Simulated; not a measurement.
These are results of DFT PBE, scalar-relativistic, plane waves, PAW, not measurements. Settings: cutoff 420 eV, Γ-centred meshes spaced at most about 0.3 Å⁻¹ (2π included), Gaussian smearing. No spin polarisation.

These are static total energies at zero pressure.

Compare these two cells of ZnCd2S3, each relaxed at this level.

A.

Space group I-4m2 (No. 119). a = 4.055 Å, b = 4.055 Å, c = 17.464 Å, α = 90.00°, β = 90.00°, γ = 90.00°
```json
{"atom": "Zn", "site": "2a", "symmetry": "-4m2", "x": "0.0000", "y": "0.0000", "z": "0.0000"}
{"atom": "Cd", "site": "4e", "symmetry": "2mm.", "x": "0.5000", "y": "0.5000", "z": "0.1614"}
{"atom": "S", "site": "2c", "symmetry": "-4m2", "x": "0.0000", "y": "0.5000", "z": "0.2500"}
{"atom": "S", "site": "4f", "symmetry": "2mm.", "x": "0.5000", "y": "0.0000", "z": "0.4275"}
```

B.

Space group P6_3mc (No. 186). a = 4.067 Å, b = 4.067 Å, c = 20.123 Å, α = 90.00°, β = 90.00°, γ = 120.00°
```
atom  site  symmetry       x       y       z
  Zn    2b       3m.  0.3333  0.6667  0.0015
  Cd    2b       3m.  0.3333  0.6667  0.3399
  Cd    2b       3m.  0.3333  0.6667  0.6655
   S    2b       3m.  0.3333  0.6667  0.1185
   S    2b       3m.  0.3333  0.6667  0.4672
   S    2b       3m.  0.3333  0.6667  0.7923
```

**Question.** Which would you expect to be lower, and how large is the difference?

**Answer.** A is lower, by 13 meV/atom. A has Zn and Cd ordered on zinc blende sites, space group I-4m2 (No. 119), 23.9 Å³/atom and a gap of 1.23 eV on its mesh; B has Zn and Cd ordered on wurtzite sites, space group P6_3mc (No. 186), 24.0 Å³/atom and a gap of 1.22 eV. In A, Zn is surrounded by 4 S at 2.39 Å; around Cd lie 4 S at 2.55 Å; S on a site of symmetry -4m2 is surrounded by 4 Cd at 2.55 Å; 1 more site not described. In B, Zn has 4 S at 2.35–2.45 Å; Cd on its first site is surrounded by 4 S at 2.54–2.56 Å; around S on its first site lie 1 Zn at 2.35 Å and 3 Cd at 2.53 Å; 3 more sites not described. Both come from invented guesses. The lowest form computed isn't among them: it has Zn and Cd ordered on wurtzite sites, space group Cmc2_1 (No. 36), 23.9 Å³/atom and lies 11 meV/atom below the best shown.

Kohn–Sham gaps at this level usually fall short of measured ones. Cells relaxed within their symmetry can be saddle points. Some candidate types were left out of the draw beforehand, so a known form may be missing.
